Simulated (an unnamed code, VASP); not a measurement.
## One calculation of SnSe, two programs

INCAR

```
PREC = Accurate ; ENCUT = 600
EDIFF = 1E-7 ; ISMEAR = 0
SIGMA = 0.1 ; LREAL = False
LASPH = True ; NELM = 80
ALGO = Normal ; ISIF = 3
LWAVE = False ; LCHARG = False
GGA = PE ; IBRION = 2
NSW = 100 ; EDIFFG = -0.05
```

File KPOINTS:

```
regular mesh
0
Gamma
  6 6 6
```

File POSCAR:

```
SnSe
1.0
    3.1821000000      0.0000000000      0.0000000000
    0.0000000000      3.1821000000      0.0000000000
    0.0000000000      0.0000000000      3.1821000000
Sn Se
1 1
Direct
    0.5000000000      0.5000000000      0.5000000000
    0.0000000000      0.0000000000      0.0000000000
```

Input for the unnamed code:

```yaml
crystal:
  lattice:
    - [3.1821, 0.0, 0.0]
    - [0.0, 3.1821, 0.0]
    - [0.0, 0.0, 3.1821]
  atoms:
    - { symbol: Sn, position: [0.5, 0.5, 0.5] }
    - { symbol: Se, position: [0.0, 0.0, 0.0] }
basis:
  ecutwfc: 420
kpoints:
  mp_grid: { grid: [6, 6, 6] }
hamiltonian:
  xc: pbe
scf:
  occupations: { method: gaussian, width: 0.1 }
output:
  forces: true
  stress: true
  eigenvalues: true
relax:
  adjacent_minimum: "off"
  f_tol: 0.05
  max_steps: 80
  cell: { stress_tol: 0.5 }
```

Measurements of this composition are mostly on another form, of space group No. 62.

Alike in both runs: task relaxation of cell and atoms; functional PBE; k mesh 6 × 6 × 6; occupations gaussian, width 0.1 eV; no spin polarisation.

```csv
,VASP,unnamed code
version,VASP 6.6.1,unnamed code
potentials or method,"VASP PAW PBE potentials, release 64 (Sn_d, Se)","scalar-relativistic, plane waves, PAW"
plane-wave cutoff (eV),600,420
valence electrons in the cell,20,30
```

|  | VASP | unnamed code | unnamed code less VASP |
| --- | --- | --- | --- |
| gap on the k mesh at the Fermi level, each at its own relaxed structure (eV) | none | none | - |
| relaxed volume (Å³/atom) | 25.08 | 24.91 | -0.173 |
| relaxed cell length with the largest relative difference (Å) | 3.688 | 3.680 | -0.0085 |
| energy change over the relaxation (meV/atom) | -1083 | -1079 | +4.2 |

A gap of «none» marks a metal or a gap that the smearing closes. The two sets of potentials don't hold the same shells in valence.

Caveats: the volume moved by over 15 % (VASP).

Run times:

|  | unnamed code | VASP |
| --- | --- | --- |
| wall time | 17 s | not given |
| run on | 1 thread | 1 core |
| processor | Intel Xeon at 2.5 GHz (Skylake/Cascade Lake) | Intel Xeon Platinum 8175M (Skylake/Cascade Lake) |
| launch command | `dft run input.yaml --threads 1 --pin off --max-ram 2560MiB --backend cpu --events-out ev --progress --plain --runs-dir out` | `mpirun -np 1 vasp_std > vasp.out` |

Each run was timed once on a host shared with other jobs, which can slow it. The unnamed code's time covers its whole relaxation, of 9 steps. The unnamed code was a development build.
